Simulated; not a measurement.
Notes on PI₂

```
CELL_PARAMETERS angstrom
4.18102 0.00000 0.00000
-2.09051 3.62087 0.00000
0.00000 0.00000 13.47983
ATOMIC_POSITIONS crystal
P 0.33333 0.66667 0.00000
P 0.66667 0.33333 0.50000
I 0.33333 0.66667 0.37500
I 0.66667 0.33333 0.87500
I 0.00000 0.00000 0.62500
I 0.00000 0.00000 0.12500
```

The numbers come from plane-wave PAW DFT: r2SCAN, spin-orbit coupling, 500 eV, 9×9×3 Γ-centred k points, fermi-dirac occupations (width 0.0625 eV). Nothing was relaxed.

The state carries no moments; the state need not be the lowest.

**Stress.** The pressure is -0.5 GPa (compression positive), so with the atoms held at these fractions the cell would first shrink. The principal stresses -1.6, 0.0, 0.0 GPa differ, so its shape would change too.
**Formation energy.** 0.48 eV an atom against the elements' usual phases (free molecules for gases, crystals otherwise, with no correction for O₂ or N₂), so at this geometry it isn't bound against them. Relaxing would lower it.
**Electronic structure.** It is a metal, with about 6.7 states/eV a cell as the mean within 0.25 eV of the Fermi level, mostly P p (59 %) and I p (36 %).
**Charges.** Bader charges in e: P +0.21, I -0.10. In the mean P gives up most and I takes most.
**Forces.** The largest is on I3 (and as large on other atoms): 0.36 eV/Å, components (0.00, 0.00, 0.36). It makes 55° with the line to a nearest neighbour, P2 at 2.94 Å.

Origin: a known structure type with other elements, at an estimated volume, so it need not be a known compound. Caveats: the Fermi level lies in a narrow band between gaps, which spin or distortion may split.

Timing: the run behind this (6 atoms in its input) took 3.3 min (wall time) on 2 threads (processor not recorded). The program was a development build.
